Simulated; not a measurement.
Relaxed sheet of Hf₂CF₂ (a trial structure of the M2XT2 hcp type):

```
Hf C F
1.0
     3.17284    0.00000    0.00000
    -1.58642    2.74776    0.00000
     0.00000    0.00000   34.00000
Hf C F
2 1 2
Direct
  0.33333 0.66667 0.53775
  0.66667 0.33333 0.46225
  0.00000 0.00000 0.50000
  0.00000 0.00000 0.57940
  0.00000 0.00000 0.42060
```

Method: DFT PBE+D3(BJ), scalar-relativistic, plane waves, PAW. Settings: cutoff 420 eV, Γ-centred mesh 15×15×1 on the computed 5-atom cell, Gaussian smearing of 0.10 eV; no spin polarisation. The sheet is isolated along c (Coulomb cut-off).

Atoms relax at each strain; stress is positive in compression. Unstrained: gap none (metal or semimetal), thickness 5.399 Å.

Q: How does it respond to strain along x (y held) of -2, +2, +5 %?

A:
```csv
strain (%),ΔE (meV/cell),σxx (N/m),σyy (N/m),gap,thickness (Å)
-2,25.2,4.77,0.88,none (metal or semimetal),5.434
+2,24.0,-4.19,-0.93,none (metal or semimetal),5.368
+5,136.1,-9.25,-1.82,none (metal or semimetal),5.314
```

Spin-orbit coupling is left out, which matters for the bands of heavy elements.

Wall time of the runs with 5 atoms in the input, where recorded: PBE+D3(BJ) cell relaxation, 3.2 min; PBE+D3(BJ) relaxation (3 runs), 5.3 to 7.8 min each. They ran on one thread (processor not recorded). Each time covers all that its run computed. The program was a development build.
